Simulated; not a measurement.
## What settings do to one calculation: (001) slab of diamond, 6.2 Å thick as cut, bare faces

unnamed code (PAW, plane waves), atoms fixed. The base input:

```yaml
crystal:
  lattice:
    - [3.553803, 3.553803, 0.000000]
    - [-3.553803, 3.553803, 0.000000]
    - [0.000000, 0.000000, 20.219155]
  atoms:
    - { symbol: C, position: [0.009409, 0.078824, 0.329340] }
    - { symbol: C, position: [0.994024, 0.007375, 0.520799] }
    - { symbol: C, position: [0.515255, 0.410281, 0.331477] }
    - { symbol: C, position: [0.529121, 0.482726, 0.524025] }
    - { symbol: C, position: [0.242447, 0.972658, 0.391698] }
    - { symbol: C, position: [0.242646, 0.994312, 0.563708] }
    - { symbol: C, position: [0.784862, 0.495020, 0.389191] }
    - { symbol: C, position: [0.753391, 0.480293, 0.561862] }
    - { symbol: C, position: [0.964867, 0.417125, 0.360220] }
    - { symbol: C, position: [0.998155, 0.526312, 0.520826] }
    - { symbol: C, position: [0.493390, 0.082733, 0.362712] }
    - { symbol: C, position: [0.471459, 0.000998, 0.523673] }
    - { symbol: C, position: [0.250010, 0.474537, 0.389561] }
    - { symbol: C, position: [0.254839, 0.513024, 0.565780] }
    - { symbol: C, position: [0.744040, 0.999343, 0.390358] }
    - { symbol: C, position: [0.776953, 0.006196, 0.566042] }
    - { symbol: C, position: [0.248029, 0.748146, 0.428750] }
    - { symbol: C, position: [0.236162, 0.769084, 0.612071] }
    - { symbol: C, position: [0.742421, 0.266655, 0.438158] }
    - { symbol: C, position: [0.759911, 0.242534, 0.610918] }
    - { symbol: C, position: [0.979700, 0.251578, 0.479894] }
    - { symbol: C, position: [0.999552, 0.326913, 0.659828] }
    - { symbol: C, position: [0.500084, 0.744656, 0.477993] }
    - { symbol: C, position: [0.510729, 0.665679, 0.667518] }
    - { symbol: C, position: [0.233053, 0.253669, 0.430250] }
    - { symbol: C, position: [0.251074, 0.231079, 0.610225] }
    - { symbol: C, position: [0.745768, 0.762453, 0.433808] }
    - { symbol: C, position: [0.756079, 0.771452, 0.610511] }
    - { symbol: C, position: [0.003551, 0.756666, 0.475476] }
    - { symbol: C, position: [0.985013, 0.674399, 0.639995] }
    - { symbol: C, position: [0.494067, 0.254309, 0.478382] }
    - { symbol: C, position: [0.523629, 0.310692, 0.636991] }
kpoints:
  mp_grid: { grid: [2, 2, 1] }
hamiltonian:
  xc: pbesol
scf:
  occupations: { method: fermi_dirac, width: 0.01 }
output:
  forces: true
  eigenvalues: true
  stress: true
  populations: true
```

Command:

```sh
dft run in.yaml --threads 8 --pin off --max-ram 13300MiB --runs-dir r --events-out ev --progress --plain
```

It converged in 15 iterations and 2.8 s of wall time on 8 threads of a Platinum 8488C processor, on a host shared with other runs; peak host memory 1.3 GiB; largest force component 19.91 eV/Å, pressure 1.28 GPa. The cutoff was the default, 420 eV. The base isn't a converged reference: it has few k points, and its atoms are unrelaxed, some of them close together. Each run below changes the keys shown and caps the iterations.

| run | changed | ending | iterations | free energy less the base (meV per atom) | rms change of forces (eV/Å) | change of pressure (GPa) | wall time (s, shared host) |
| --- | --- | --- | --- | --- | --- | --- | --- |
| 1 | occupations methfessel_paxton, n_extra_bands 60, max_iter 80 | converged | 15 | 0.0 | 0.002 | 0.00 | 2.4 CPU |
| 2 | ecutwfc 300 eV, max_iter 70, total_charge 2 | converged | 16 | other zero | 0.549 | 0.87 | 1.9 CPU |
| 3 | xc_grid 3 (2 is the default), max_iter 50 | converged | 15 | 0.0 | 0.000 | 0.00 | 2.9 CPU |
| 4 | ecutwfc 480 eV, max_iter 90 | converged | 14 | -2.8 | 0.004 | -0.01 | 2.2 CPU |
| 5 | dr2_threshold 0.01, mixing beta 0.4, max_iter 60 | converged | 6 | 0.0 | 0.004 | 0.00 | 1.6 CPU |
| 6 | mixing algorithm linear, xc_grid 3 (2 is the default), max_iter 60 | refused | – | – | – | – | – |

«Other zero»: another functional, charge or dispersion term moves the zero of energy, so the difference says nothing of accuracy.

**Question.** Which changes leave the result alone, and which of the same physical model moves the forces most?

**Answer.** The forces move by under 0.002 eV/Å in run 3. Among the runs with the same functional, charge and dispersion term, none moves them by over 0.01 eV/Å.

**Question.** Why did some runs give no result?

**Answer.** - run 6: YAML parse error: error: line 47 column 24: unknown variant `linear`, expected one of auto, anderson, broyden, msr1

Hardware used for the timed runs behind this: 8 threads of Intel Xeon Platinum 8488C. The machines were shared, and the program was a development build.
